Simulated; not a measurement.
CaIr2: reading a single point

```
CELL_PARAMETERS angstrom
0.00000 3.78339 3.78339
3.78339 0.00000 3.78339
3.78339 3.78339 0.00000
ATOMIC_POSITIONS crystal
Ca 0.00000 0.00000 0.00000
Ca 0.25000 0.25000 0.25000
Ir 0.62500 0.62500 0.62500
Ir 0.12500 0.62500 0.62500
Ir 0.62500 0.62500 0.12500
Ir 0.62500 0.12500 0.62500
```

Single point with PBE, no spin polarisation. Cutoff 420 eV, PAW datasets, 8×8×8 Γ-centred k mesh, fermi-dirac filling (width 0.1 eV).

**Formation energy.** -0.45 eV an atom against the elements' usual phases (free molecules for gases, crystals otherwise, with no correction for O₂ or N₂), so it is bound against them; other compounds may still compete. Relaxing would lower it.
**Contacts.** Ir–Ir at 2.68 Å: least valence density 0.47 e/Å³ and ELF 0.35 there. Ca–Ir at 3.14 Å: least valence density 0.14 e/Å³ and ELF 0.08 there. Ca–Ca at 3.28 Å: least valence density 0.05 e/Å³ and ELF 0.03 there. Both are smooth PAW fields, read partly inside the augmentation spheres.
**Electronic structure.** It is a metal, with about 5.4 states/eV a cell as the mean within 0.25 eV of the Fermi level, mostly Ir d (93 %).
**Charges.** Bader charges in e: Ca +1.32, Ir -0.66. In the mean Ca gives up most and Ir takes most.
**Stress.** The pressure is 0.9 GPa (compression positive), so with the atoms held at these fractions the cell would first expand.

Origin: a known structure type with other elements, at an estimated volume, so it need not be a known compound. Caveats: many states at the Fermi level without spin polarisation, so a magnetic state may lie lower.

Time and hardware: the run behind this (6 atoms in its input) took 43 s (wall time) on one thread (processor not recorded). The program was a development build.
